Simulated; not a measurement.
Theory: DFT PBE, scalar-relativistic, plane waves, PAW. Settings: cutoff 420 eV, Γ-centred meshes spaced at most about 0.3 Å⁻¹, and about 0.25 Å⁻¹ or finer for metals (2π included), Gaussian smearing. No spin polarisation.

Each guess is relaxed in cell and atoms at zero pressure, on a coarse mesh first where it starts far from rest and then on a converged one. The steps can't lower the symmetry of the start, but it can rise. Energies are static (0 K, no zero-point motion).

Two unrelaxed guesses for Nb₅O:

A.

```yaml
crystal:
  lattice:
    - [3.87772, 0.00000, 0.00000]
    - [-1.93886, 3.35820, 0.00000]
    - [0.00000, 0.00000, 6.89430]
  atoms:
    - { symbol: Nb, position: [0.33333, 0.66667, 0.32014] }
    - { symbol: Nb, position: [0.66667, 0.33333, 0.32014] }
    - { symbol: Nb, position: [0.66667, 0.33333, 0.67986] }
    - { symbol: Nb, position: [0.33333, 0.66667, 0.67986] }
    - { symbol: Nb, position: [0.00000, 0.00000, 0.00000] }
    - { symbol: O, position: [0.00000, 0.00000, 0.50000] }
```

B.

```yaml
crystal:
  lattice:
    - [3.07469, 0.00000, 0.00000]
    - [-1.53734, 2.66276, 0.00000]
    - [0.00000, 0.00000, 14.65086]
  atoms:
    - { symbol: Nb, position: [0.00000, 0.00000, 0.83634] }
    - { symbol: Nb, position: [0.66667, 0.33333, 0.66780] }
    - { symbol: Nb, position: [0.00000, 0.00000, 0.50000] }
    - { symbol: Nb, position: [0.66667, 0.33333, 0.33220] }
    - { symbol: Nb, position: [0.00000, 0.00000, 0.16366] }
    - { symbol: O, position: [0.66667, 0.33333, 0.00000] }
```

Problem. Which guess leads to the lower structure, and by how much?

Solution. B ends lower, by 0.82 eV/atom. A: P6/mmm at 15.0 Å³/atom → P6/mmm at 16.9 Å³/atom; B: P-6m2 at 20.0 Å³/atom → P-6m2 at 16.3 Å³/atom. Counting Nb atoms around O (those within 1.25 times the shortest such distance or 1.15 times the sum of covalent radii; a plus sign parts nearer from farther groups), the end of A has O 2+12 and the end of B has O 6. End of A. Conventional cell: a = 4.697 Å, c = 5.314 Å. Nb on a site of symmetry 3m is surrounded by 5 Nb at 2.58–2.74 Å, 3 Nb at 3.00 Å and 3 O at 3.04 Å; Nb on a site of symmetry 6/mmm is surrounded by 2 O at 2.66 Å and 12 Nb at 3.00 Å; around O lie 2 Nb at 2.66 Å and 12 Nb at 3.04 Å. End of B. Conventional cell: a = 2.895 Å, c = 13.439 Å. Nb on a site of symmetry 3m is surrounded by 3 O at 2.28 Å and 10 Nb at 2.89–3.09 Å; around Nb on a second site of symmetry 3m lie 12 Nb at 2.89–3.10 Å; around O lie 6 Nb at 2.28 Å and 6 O at 2.89 Å; 1 more site not described.

Ends held by symmetry can be saddle points. A magnetic state wasn't ruled out in cells without spin, among them P-6m2, P6/mmm.
